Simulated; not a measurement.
Molecular dynamics on a 2×2×2 supercell (24 atoms) of PtS2 (fluorite), relaxed with r2SCAN. Forces come from PBEsol: a Langevin thermostat at fixed volume, 300 K, steps of 1.5 fs. Computed, non-magnetic; the trajectory is short and the cell small, so nothing here is a converged average. The structure comes from a prototype and may be hypothetical.

```yaml
crystal:
  lattice:
    - [0.0, 5.9515870978, 5.9515870978]
    - [5.9515870978, 0.0, 5.9515870978]
    - [5.9515870978, 5.9515870978, 0.0]
  atoms:
    - { symbol: Pt, position: [0.0, 0.0, 0.0] }
    - { symbol: S, position: [0.125, 0.125, 0.125] }
    - { symbol: S, position: [0.375, 0.375, 0.375] }
    - { symbol: Pt, position: [0.0, 0.0, 0.5] }
    - { symbol: S, position: [0.125, 0.125, 0.625] }
    - { symbol: S, position: [0.375, 0.375, 0.875] }
    - { symbol: Pt, position: [0.0, 0.5, 0.0] }
    - { symbol: S, position: [0.125, 0.625, 0.125] }
    - { symbol: S, position: [0.375, 0.875, 0.375] }
    - { symbol: Pt, position: [0.0, 0.5, 0.5] }
    - { symbol: S, position: [0.125, 0.625, 0.625] }
    - { symbol: S, position: [0.375, 0.875, 0.875] }
    - { symbol: Pt, position: [0.5, 0.0, 0.0] }
    - { symbol: S, position: [0.625, 0.125, 0.125] }
    - { symbol: S, position: [0.875, 0.375, 0.375] }
    - { symbol: Pt, position: [0.5, 0.0, 0.5] }
    - { symbol: S, position: [0.625, 0.125, 0.625] }
    - { symbol: S, position: [0.875, 0.375, 0.875] }
    - { symbol: Pt, position: [0.5, 0.5, 0.0] }
    - { symbol: S, position: [0.625, 0.625, 0.125] }
    - { symbol: S, position: [0.875, 0.875, 0.375] }
    - { symbol: Pt, position: [0.5, 0.5, 0.5] }
    - { symbol: S, position: [0.625, 0.625, 0.625] }
    - { symbol: S, position: [0.875, 0.875, 0.875] }
kpoints:
  mp_grid: { grid: [2, 2, 2] }
hamiltonian:
  xc: pbesol
scf:
  occupations: { method: fermi_dirac, width: 0.026 }
md:
  ensemble: nvt_langevin
  temperature: 300
  timestep: 1.5
  n_steps: 20
  initial_velocities: maxwell_boltzmann
  seed: 8984
```

Command: `dft run input.yaml --threads 4 --pin off --max-ram 3686MiB --backend cpu --events-out ev --progress --plain --runs-dir out`. Wall time 2.1 min on 4 threads of Arm Neoverse V2, with other jobs on the host; peak host memory 1.9 GiB.

```tsv
step	t (fs)	T (K)	free energy F from step 0 (meV/atom)	kinetic energy (meV/atom)	largest force (eV/Å)
0	0	288	0.0	37.2	0.00
1	1.5	283	0.1	36.6	0.06
2	3	308	0.2	39.8	0.11
3	4.5	319	0.5	41.3	0.17
4	6	335	1.0	43.3	0.22
5	7.5	330	1.6	42.7	0.28
6	9	353	2.3	45.7	0.33
7	10.5	333	3.2	43.1	0.38
8	12	349	4.2	45.1	0.44
9	13.5	368	5.3	47.6	0.49
10	15	357	6.6	46.1	0.54
11	16.5	332	7.9	42.9	0.59
12	18	328	9.3	42.4	0.63
13	19.5	322	10.6	41.6	0.68
14	21	292	11.9	37.7	0.72
15	22.5	287	13.2	37.2	0.76
16	24	280	14.4	36.2	0.80
17	25.5	280	15.6	36.3	0.84
18	27	274	16.8	35.4	0.87
19	28.5	278	18.0	36.0	0.91
20	30	284	19.1	36.7	0.93
```

The temperature starts at 288 K, is lowest at step 18 (274 K, 27 fs) and ends at 284 K. By the last step the atoms have moved 0.12 Å in the root mean square, the drift of the whole cell taken out, 0.24 Å at most.

Positions (Å) and forces (eV/Å) at step 20:
```
Pt   0.012   0.039  -0.014     0.030  -0.139  -0.107
S    1.526   1.582   1.374    -0.264  -0.638   0.236
S    4.556   4.586   4.516    -0.476  -0.611  -0.206
Pt   2.963   2.909   0.008     0.266   0.344  -0.084
S    4.240   4.521   1.549     0.699  -0.408  -0.467
S    7.581   7.408   4.387    -0.028   0.405   0.472
Pt   2.952   0.039   3.021     0.475  -0.361  -0.265
S    4.588   1.394   4.387    -0.159   0.451   0.162
S    7.403   4.361   7.613    -0.110   0.144  -0.383
Pt   5.968   2.953   2.925     0.015   0.151   0.063
S    7.351   4.565   4.470     0.421  -0.600   0.108
S   10.328   7.485   7.382     0.191   0.227  -0.122
Pt  -0.036   2.988   3.016    -0.028   0.304  -0.014
S    1.478   4.407   4.493     0.169  -0.289   0.403
S    4.574   7.477   7.402    -0.412   0.516  -0.213
Pt   2.996   5.942   2.954    -0.387   0.183   0.185
S    4.541   7.452   4.451     0.054   0.287  -0.289
S    7.390  10.416   7.424    -0.303   0.016   0.164
Pt   2.937   2.947   5.894     0.161   0.417   0.037
S    4.475   4.605   7.411    -0.505  -0.418   0.182
S    7.449   7.399  10.390     0.500   0.286   0.209
Pt   6.005   5.953   5.965    -0.482  -0.031   0.184
S    7.349   7.374   7.531     0.388   0.000  -0.530
S   10.408  10.417  10.400    -0.216  -0.238   0.278
```
